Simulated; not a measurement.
Crystal: SiC.

```
Si C
1.0
     0.00000    2.41751    2.41751
     2.41751    0.00000    2.41751
     2.41751    2.41751    0.00000
Si C
1 1
Direct
  0.00000 0.00000 0.00000
  0.50000 0.50000 0.50000
```

The cell was built by a generator and needn't be a form met in nature.

```yaml
Program: an electronic-structure code
Task: relaxation of cell and atoms
Functional: PBE
Dispersion: D4
Potentials_or_basis: built-in PAW
Cutoff: "420 eV (not typed: the program's choice for these potentials)"
k_mesh: 10 × 10 × 10
Occupations: fermi-dirac, width 0.05 eV
Spin: no spin polarisation
```

At the start: volume 14.13 Å³/atom.

Problem. How do energy, volume and symmetry change on relaxing?

Solution. It ends after 11 steps and the volume is 8.13 Å³/atom (-42.5 %); space group Fm-3m (No. 225, to 0.05 Å).

Step by step:
```
step  energy change (eV)  largest force (eV/Å)  volume (Å³)
   1              0.0000                0.0000        28.26
   2             -0.8426                0.0000        24.32
   3             -1.7139                0.0000        20.77
   4             -2.2976                0.0000        17.58
   5             -2.3506                0.0000        15.67
   6             -2.3688                0.0000        16.32
   7             -2.3689                0.0000        16.28
   8             -2.3689                0.0000        16.28
   9             -2.3662                0.0000        16.28
  10             -2.3663                0.0000        16.26
  11             -2.3662                0.0000        16.26
```

Final structure:
```
Si C
1.0
     0.00000    2.01069    2.01069
     2.01069    0.00000    2.01069
     2.01069    2.01069    0.00000
Si C
1 1
Direct
  0.00000 0.00000 0.00000
  0.50000 0.50000 0.50000
```

Caveat: the volume moved by over 15 %; the plane-wave basis is chosen anew once the cell has moved, so the energies of steps on either side of that aren't comparable; pairwise dispersion overbinds metals, which lowers pressure and volume.

The PBE+D4 cell relaxation behind this (2 atoms in its input) took 7.4 s of wall time on 2 threads of Arm Neoverse V2, with a peak memory of 0.28 GiB. Launch command: `dft run input.yaml --threads 2 --pin off --max-ram 5632MiB --backend cpu --events-out ev --progress --plain --runs-dir out`. The host was shared, and the program was a development build.
